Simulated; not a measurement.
LaP in the zincblende structure

The computed numbers are results of PBE, scalar-relativistic (no spin polarisation) in a plane-wave PAW code at 420 eV, 10×10×10 k-mesh, Gaussian smearing of 0.05 eV. The datasets are the program's generated set soft_2.

```
La P
1.0
     0.00000    3.31378    3.31378
     3.31378    0.00000    3.31378
     3.31378    3.31378    0.00000
La P
1 1
Direct
  0.00000 0.00000 0.00000
  0.25000 0.25000 0.25000
```

The start was a prototype's sites filled with these elements. The Crystallography Open Database lists the compound in space group Fm-3m (rock salt), so this is a trial structure.

The cell above was scaled in volume, its shape and atoms being fixed by the lattice's symmetry. Energies are counted from the cell above.

The cell is relaxed to zero pressure at this level.

```
V (Å³/atom)  ΔE (meV/atom)  P (GPa)  gap on the mesh (eV)
      34.39           16.5      2.8                  1.48
      34.93            8.4      2.0                  1.50
      35.66            1.9      0.9                  1.52
      36.39            0.0     -0.1                  1.53
      37.12            2.3     -0.9                  1.55
      37.84            8.4     -1.7                  1.56
      38.94           24.0     -2.8                  1.57
      40.03           46.4     -3.7                  1.59
```

(1) What do the points give for the equilibrium volume, the bulk modulus and its pressure derivative (third-order Birch–Murnaghan)?

Answer:

(1) V0 = 36.34 Å³/atom, B0 = 46 GPa, B0′ = 3.7.

B0·V0 = 46.3 GPa × 36.34 Å³ = 10.50 eV/atom sets the scale: near the minimum ΔE ≈ ½ B0 V0 x², with x = V/V0 − 1, and a pressure of 0.5 GPa squeezes the volume by about 1 %. At the ends of the curve: x = −5.4 % predicts 15.2 meV/atom and the run gives 16.5; x = +10.1 % predicts 54.0 meV/atom and the run gives 46.4. The curve is steeper than the parabola on the compressed side and flatter on the expanded side: the bulk modulus rises with pressure.

Kohn–Sham gaps of semilocal functionals lie under measured ones, often by a third or more. Scalar-relativistic only: spin–orbit splittings of the heavy atoms' levels are missing.

Timing: 8 of the runs behind this (PBE single point; inputs of 2 atoms) took 1.9 to 15 s of wall time each (median 2.1 s), on 2 threads of Arm Neoverse V2. Launch command: `dft run input.yaml --threads 2 --pin off --max-ram 2662MiB --backend cpu --events-out ev --progress --plain --runs-dir out`. The hosts were shared, so the times are rough. The program was a development build.
